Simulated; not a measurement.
LaPd3: pressure and energy above given cell against volume ratio

Results calculated with an electronic-structure code, not measured. Plane-wave density functional theory, PAW datasets, Gaussian smearing 0.05 eV: equation of state, the given zero-pressure cell scaled in volume with shape and atoms relaxed.

The cell before it is scaled or strained (space group Pm-3m, No. 221):
```
cell vectors (Å)
   4.1429     0.0000     0.0000
   0.0000     4.1429     0.0000
   0.0000     0.0000     4.1429
atoms (fractions of the cell vectors)
La  0.00000  0.00000  0.00000
Pd  0.00000  0.50000  0.50000
Pd  0.50000  0.50000  0.00000
Pd  0.50000  0.00000  0.50000
```

Settings of every row: functional revPBE; exact exchange fraction 0; fraction rule fixed; exchange screening 0 Å⁻¹; dispersion D3(BJ); spin treatment none; moment partition spheres; spin axis none; wave cutoff 420 eV; k mesh 6x6x6.

Atom hubbard u: 0 on all atoms.

Limits: no spin-orbit coupling, which matters for these elements.

```
row  volume ratio  V (Å³/atom)  pressure (GPa)  energy above given cell (meV per atom)
  1          0.96       17.065               ?                                       ?
  2          0.98       17.421            2.74                                    3.06
  3             1       17.776            0.03                                       0
  4          1.02       18.132           -2.38                                     2.6
  5          1.04       18.487           -4.53                                   10.25
```

Question: what pressure and energy above given cell should row 1 give?

Worked fit of pressure. Take u = (V_r/V)^(2/3) − 1 with V_r = 17.954 Å³ an atom, which is twice the finite (Eulerian) strain; such expansions in the strain, on which the Birch-Murnaghan equation of state is built, carry the rest volume and the bulk modulus. The shown rows have u = 0.02029, 0.00666, -0.00656, -0.01931. Least squares give pressure = −1.209 + 182.95 × u + 572.8 × u² GPa; a straight line predicts inner rows, each left out in turn, worse (root mean square 0.14 against 0.01 GPa). All shown rows lie on it to the printed digit. The pressure vanishes at u = 0.0065, or V = 17.78 Å³ an atom, and there the bulk modulus with shape and atoms relaxed is B = −V dP/dV = (2/3)(1 + u) dP/du = 128 GPa. The withheld row has u = 0.03444, so the fit gives −1.209 + 182.95 × (0.03444) + 572.8 × (0.03444)² = 5.77 GPa.

The calculation gave 5.8 GPa. The fit lies 0.03 GPa (0.29 % of the column's range) below it; its largest miss of a shown row is 0.00 GPa. This row lies beyond the range of the fit.

Worked fit of energy above given cell. Take u = (V_r/V)^(2/3) − 1 with V_r = 17.954 Å³ an atom, which is twice the finite (Eulerian) strain; such expansions in the strain, on which the Birch-Murnaghan equation of state is built, carry the rest volume and the bulk modulus. The shown rows have u = 0.02029, 0.00666, -0.00656, -0.01931. Least squares give energy above given cell = 0.628 − 197 × u + 15611.5 × u² meV per atom; a straight line predicts inner rows, each left out in turn, worse (root mean square 3.9 against 0.018 meV per atom). The rows lie off it by 0.00, -0.01, 0.01, 0.00. Its lowest point lies at u = 0.0063, or V = 17.79 Å³ an atom, and the curvature there gives the bulk modulus with shape and atoms relaxed, B = (4/9)(1 + u)² E″(u)/V = 127 GPa. The withheld row has u = 0.03444, so the fit gives 0.628 − 197 × (0.03444) + 15611.5 × (0.03444)² = 12.36 meV per atom.

The calculation gave 12.5 meV per atom. The fit lies 0.14 meV per atom (1.1 % of the value, 1.1 % of the column's range) below it; its largest miss of a shown row is 0.01 meV per atom. This row lies beyond the range of the fit.

Run times: 5 of the runs behind this (inputs of 4 atoms) needed 1 to 1.1 s of wall time each (median 1 s), on 4 threads of Arm Neoverse V1. Launch command: `dft run input.yaml --threads 4 --pin off --max-ram 6144MiB --backend cpu --events-out ev --progress --plain --runs-dir out`. The hosts were shared, and the program was a development build.
